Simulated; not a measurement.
Level of theory: DFT PBE, scalar-relativistic, plane waves, PAW. All cells share a 420 eV cutoff and Γ-centred k meshes spaced at most about 0.3 Å⁻¹ (about 0.25 or finer for metals, 2π included). Spin is collinear in cells that carry moments; the others ran without spin or lost their moments.

These are static total energies at zero pressure.

Two forms of Cu3RhN4 were relaxed alike.

A. (parallel moments up to 0.5 μB)

Space group P6/mmm (No. 191). a = 5.185 Å, b = 5.185 Å, c = 4.785 Å, α = 90.00°, β = 90.00°, γ = 120.00°
```tsv
atom	site	symmetry	x	y	z
Cu	2c	-6m2	0.3333	0.6667	0.0000
Cu	1b	6/mmm	0.0000	0.0000	0.5000
Rh	1a	6/mmm	0.0000	0.0000	0.0000
N	4h	3m.	0.3333	0.6667	0.3813
```

B. (no moments)

Space group P-43m (No. 215). a = 4.501 Å, b = 4.501 Å, c = 4.501 Å, α = 90.00°, β = 90.00°, γ = 90.00°
```json
{"atom": "Cu", "site": "3c", "symmetry": "-42.m", "x": "0.5000", "y": "0.5000", "z": "0.0000"}
{"atom": "Rh", "site": "1a", "symmetry": "-43m", "x": "0.0000", "y": "0.0000", "z": "0.0000"}
{"atom": "N", "site": "4e", "symmetry": ".3m", "x": "0.7580", "y": "0.7580", "z": "0.2420"}
```

**Question.** Which would you expect to be lower, and how large is the difference?

**Answer.** B is lower, by 88 meV/atom. A has space group P6/mmm (No. 191), 13.9 Å³/atom and no gap on its mesh; B has Cu and Rh ordered on zinc blende sites, space group P-43m (No. 215), 11.4 Å³/atom and no gap. Counting N atoms around Cu and Rh (those within 1.25 times the shortest such distance or 1.15 times the sum of covalent radii; a plus sign parts nearer from farther groups; the shortest distance is added where it is long for a bond; a slash parts the counts of unlike sites), A has Cu 2/12 from 3.0 Å, Rh 12+12 from 3.5 Å and B has Cu 4, Rh 4. A holds N–N pairs as short as in free N₂ molecules (shortest 1.14 Å); in B the shortest N–N distance is 3.08 Å. Their magnetic states differ too. The denser one is the lower, and pressure would at first widen the difference. Even the lower one lies +0.78 eV/atom against the reference forms of the elements (uncorrected), so neither is stable at this level. In A, Cu on a site of symmetry -6m2 is surrounded by 2 N at 1.82 Å, 2 N at 2.96 Å, 3 Cu at 2.99 Å and 3 Rh at 2.99 Å; Rh is surrounded by 2 Cu at 2.39 Å and 6 Cu at 2.99 Å; around N lie 1 N at 1.14 Å and 1 Cu at 1.82 Å; 1 more site not described. In B, Cu has 4 N at 1.97 Å; around Rh lie 4 N at 1.89 Å; N is surrounded by 1 Rh at 1.89 Å and 3 Cu at 1.97 Å. Both come from invented guesses. The lowest form computed isn't among them: it has space group Immm (No. 71), 13.4 Å³/atom and lies 25 meV/atom below the best shown.

Another magnetic order may lie lower. Cells relaxed within their symmetry can be saddle points. Some types were kept out of the candidates beforehand, so the set may lack a known form.
